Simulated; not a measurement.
A free-standing 1T monolayer of PbO2 was relaxed with 5 functionals, cell and atoms free, the symmetry of the start kept (meshes: PBE 12×12×1, r2SCAN 12×12×1, PBEsol 12×12×1, LDA 12×12×1, HSE06 6×6×1). The structure was generated, not taken from experiment, and needn't be the ground state; spin polarisation is off.

The HSE06 result:
```xyz
3
Lattice="3.3503 0.0000 0.0000 -1.6751 2.9014 0.0000 0.0000 0.0000 28.7888" Properties=species:S:1:pos:R:3 pbc="T T F"
Pb    0.0000    0.0000    9.0000
O     0.0000    1.9343   10.0189
O     1.6751    0.9671    7.9811
```
Two periodic directions, a and b.

The sheet's in-plane cell has a = 3.350 Å, b = 3.350 Å (γ = 120.0°), and its outermost atoms lie 2.04 Å apart along the normal. Pb is surrounded by 6 O at 2.19 Å; O is surrounded by 3 Pb at 2.19 Å.

Task: How does the cell change with r2SCAN?

Result: a = 3.369 Å; the area differs by +1.1 % from HSE06's. Around Pb lie 6 O at 2.21 Å; around O lie 3 Pb at 2.21 Å.

Task: What lattice does LDA give?

Result: a = 3.342 Å; the area differs by -0.5 % from HSE06's. Around Pb lie 6 O at 2.19 Å; around O lie 3 Pb at 2.19 Å.

Task: Held at the r2SCAN cell, what mean stress do LDA and PBE find, and does its sign point to their own minimum?

Result: Yes. LDA -1.55 N/m, and its relaxed area is -1.6 % from r2SCAN's; PBE +2.91 N/m, and its relaxed area is +2.7 % from r2SCAN's. Compression counts positive, so a positive stress asks for a larger cell.

Cost: 7 timed runs behind this (inputs of 3 atoms) took 3.5 s to 2.3 min of wall time each (median 8 s), on 2 threads of AMD EPYC 7R13 (Zen 3), plus one NVIDIA H100 GPU for 5 of the runs. Of these: LDA single point, 3.5 s on 2 threads; HSE06 relaxation, 2.3 min on one NVIDIA H100 GPU, with 2 threads. This isn't a like-for-like benchmark. The hosts were shared with other jobs. The program was a development build.
